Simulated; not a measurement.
All numbers below come from DFT PBE, scalar-relativistic, plane waves, PAW, and for the lanthanide a 4f-in-core norm-conserving potential. Settings: cutoff 690 eV, Γ-centred meshes spaced at most about 0.3 Å⁻¹, and about 0.25 Å⁻¹ or finer for metals (2π included), Gaussian smearing. No spin polarisation.

Each guess is relaxed in cell and atoms at zero pressure, on a coarse mesh first where it starts far from rest and then on a converged one. The steps can't lower the symmetry of the start, but it can rise. Energies are static (0 K, no zero-point motion).

Two unrelaxed guesses for TbO:

A.

Space group P4/mmm (No. 123). a = 3.108 Å, b = 3.108 Å, c = 3.841 Å, α = 90.00°, β = 90.00°, γ = 90.00°
| atom | site | symmetry | x | y | z |
| --- | --- | --- | --- | --- | --- |
| Tb | 1d | 4/mmm | 0.5000 | 0.5000 | 0.5000 |
| O | 1a | 4/mmm | 0.0000 | 0.0000 | 0.0000 |

B.

Space group Pm-3m (No. 221). a = 3.272 Å, b = 3.272 Å, c = 3.272 Å, α = 90.00°, β = 90.00°, γ = 90.00°
```json
{"atom": "Tb", "site": "1b", "symmetry": "m-3m", "x": "0.5000", "y": "0.5000", "z": "0.5000"}
{"atom": "O", "site": "1a", "symmetry": "m-3m", "x": "0.0000", "y": "0.0000", "z": "0.0000"}
```

Question: Do they relax into the same structure? If not, which is lower?

Answer: Yes. Both fall into one structure. A: P4/mmm at 18.5 Å³/atom → Pm-3m (caesium chloride type) at 13.2 Å³/atom; B: Pm-3m at 17.5 Å³/atom → Pm-3m (caesium chloride type) at 13.2 Å³/atom. Conventional cell: a = 2.977 Å. Tb is surrounded by 8 O at 2.58 Å and 6 Tb at 2.98 Å; O is surrounded by 8 Tb at 2.58 Å and 6 O at 2.98 Å.

```xyz
2
Lattice="2.9773 0.0000 0.0000 0.0000 2.9773 0.0000 0.0000 0.0000 2.9773" Properties=species:S:1:pos:R:3 pbc="T T T"
Tb    1.4886    1.4886    1.4886
O     0.0000    0.0000    0.0000
```

Ends held by symmetry can be saddle points. This end isn't the lowest form computed: that has the rock salt type, space group Fm-3m (No. 225) and lies 0.61 eV/atom below it. An odd number of valence electrons (the lanthanide is held trivalent, its 4f shell in the core) allows no gap without spin; another valence of the lanthanide, a larger cell or a magnetic state could open one. Some candidate types were left out of the draw beforehand, so a known form may be missing.

The lanthanide is trivalent by construction, without f bands, f moments or other valences.
